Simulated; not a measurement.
Sr3P:

```
Sr P
1.0
    -2.37723    2.37723    5.33092
     2.37723   -2.37723    5.33092
     2.37723    2.37723   -5.33092
Sr P
3 1
Direct
  0.75000 0.25000 0.50000
  0.25000 0.75000 0.50000
  0.50000 0.50000 0.00000
  0.00000 0.00000 0.00000
```

The cell was built by a generator and needn't be a form met in nature.

| Quantity | Value |
| --- | --- |
| Program | unnamed code |
| Task | single point |
| Functional | PBE |
| Potentials or basis | all-electron LAPW, scalar-relativistic |
| Cutoff | 130 eV (chosen from the basis error) |
| Basis error allowed | 0.001 eV/atom |
| k mesh | 8 × 8 × 8 |
| Occupations | fermi-dirac, width 0.05 eV |
| Spin | no spin polarisation |

On this cell: pressure 3.3 GPa; largest force under 0.003 eV/Å; band gap on the k mesh none (metal or under the smearing width).

The same run follows on a disturbed copy (atoms moved at random, drawn with an rms of 0.05 Å):

```
Sr P
1.0
    -2.37723    2.37723    5.33092
     2.37723   -2.37723    5.33092
     2.37723    2.37723   -5.33092
Sr P
3 1
Direct
  0.74033 0.24849 0.49180
  0.24902 0.74852 0.50022
  0.49924 0.48530 0.98855
  0.99227 0.00445 0.99556
```

Question: What does the disturbed cell give?

Answer: The energy (extrapolated to zero smearing) moves by +1.8 meV/atom; pressure 3.3 GPa; largest force 0.145 eV/Å; band gap on the k mesh none (metal or under the smearing width).

Forces on the atoms (eV/Å):
```
Sr  -0.031  0.139 -0.025
Sr  -0.030 -0.120 -0.029
Sr   0.097 -0.045  0.078
P   -0.036  0.026 -0.023
```

Stress tensor (GPa, compression positive):
```
 2.89 -0.04  0.00
-0.04  2.85 -0.33
 0.00 -0.33  4.26
```

The runs don't all hold the same shells in valence.

Of two timed runs behind this (PBE single point; inputs of 4 atoms), the shorter took 18 s of wall time and the longer 2.8 min, on 2 threads of Arm Neoverse V2. Launch command: `dft run input.yaml --threads 2 --pin off --max-ram 6144MiB --backend cpu --events-out ev --progress --plain --runs-dir out`. The hosts were shared with other jobs. The program was a development build.
